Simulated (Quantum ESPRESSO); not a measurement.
Runs of Quantum ESPRESSO 7.5 on AlCl. It takes space group P6_3mc (No. 186, hexagonal). Conventional cell: a = 3.980 Å, b = 3.980 Å, c = 6.529 Å, α = 90.00°, β = 90.00°, γ = 120.00°. Around Al (site symmetry 3m) lie 4 Cl at 2.42 to 2.51 Å. Around Cl (site symmetry 3m) lie 4 Al at 2.42 to 2.51 Å. The cell was built by a generator and needn't be a form met in nature.

```csv
k mesh,mesh quality,pressure (GPa),largest force (eV/Å)
"2 × 2 × 2, shifted",coarse,8.6,0.26
"6 × 6 × 2, shifted",coarse,16.0,0.18
"8 × 8 × 4, shifted",not flagged,15.7,0.23
"10 × 10 × 6, shifted",not flagged,15.7,0.23
"4 × 4 × 2, shifted",coarse,(a),(b)
```

Alike in all rows: task dielectric tensor; level PBEsol; potentials or basis PseudoDojo 0.4.1 SR PBEsol standard; no spin polarisation; cell as given; cutoff (eV) 789; smearing fermi-dirac 0.05 eV.

Q: Fill in the values left out.

A: (a) 15.2; (b) 0.31.

Caveats: some runs use coarse meshes; the cell is more than 3 GPa from zero pressure, which shifts response properties.

Cost: 5 timed runs behind this (inputs of 4 atoms) took 34 s to 10 min of wall time each (median 1.9 min), on one thread of Intel Xeon Platinum 8259CL (Skylake/Cascade Lake). The hosts were shared, so the times are rough.
